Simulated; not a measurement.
Method: DFT PBE, scalar-relativistic, plane waves, PAW. Settings: cutoff 420 eV, Γ-centred meshes spaced at most about 0.3 Å⁻¹, and about 0.25 Å⁻¹ or finer for metals (2π included), Gaussian smearing. No spin polarisation.

Each guess is relaxed in cell and atoms at zero pressure, on a coarse mesh first where it starts far from rest and then on a converged one. The steps can't lower the symmetry of the start, but it can rise. Energies are static (0 K, no zero-point motion).

Two unrelaxed guesses for ScTa₂:

A.

```xyz
3
Lattice="3.3589 0.0000 0.0000 0.0000 3.3589 0.0000 0.0000 0.0000 4.5972" Properties=species:S:1:pos:R:3 pbc="T T T"
Sc    0.0000    0.0000    2.2986
Ta    1.6795    1.6795    0.0000
Ta    1.6795    1.6795    2.2986
```

B.

```xyz
3
Lattice="3.6272 0.0000 0.0000 -1.8136 3.1412 0.0000 0.0000 0.0000 4.0769" Properties=species:S:1:pos:R:3 pbc="T T T"
Sc    0.0000    0.0000    0.0000
Ta    1.8136    1.0471    2.0384
Ta    0.0000    2.0942    2.0384
```

Task: Which guess leads to the lower structure, and by how much?

Result: B ends lower, by 1.34 eV/atom. A: P4/mmm at 17.3 Å³/atom → P4/mmm at 24.5 Å³/atom; B: P6/mmm at 15.5 Å³/atom → P6/mmm at 19.9 Å³/atom. Counting all near atoms (those within 1.25 times the shortest distance at each site; a slash parts the counts of unlike sites), the end of A has Sc 4, Ta 2/6 and the end of B has Sc 14, Ta 11. End of A. Conventional cell: a = 3.845 Å, c = 4.975 Å. Sc is surrounded by 4 Ta at 2.72 Å and 8 Ta at 3.68 Å; Ta on its first site has 2 Ta at 2.49 Å and 8 Sc at 3.68 Å; around Ta on its second site lie 2 Ta at 2.49 Å and 4 Sc at 2.72 Å. End of B. Conventional cell: a = 4.855 Å, c = 2.926 Å. Around Sc lie 2 Sc at 2.93 Å and 12 Ta at 3.16 Å; Ta has 5 Ta at 2.80–2.93 Å and 6 Sc at 3.16 Å.

Cells without such a test can be saddle points. Shaken at random and relaxed again, the end of B came back. Even the lowest of the cells shown lies +0.17 eV/atom against the elements. Spin–orbit coupling, which can matter for Ta, is left out. Some types were kept out of the candidates beforehand, so the set may lack a known form.
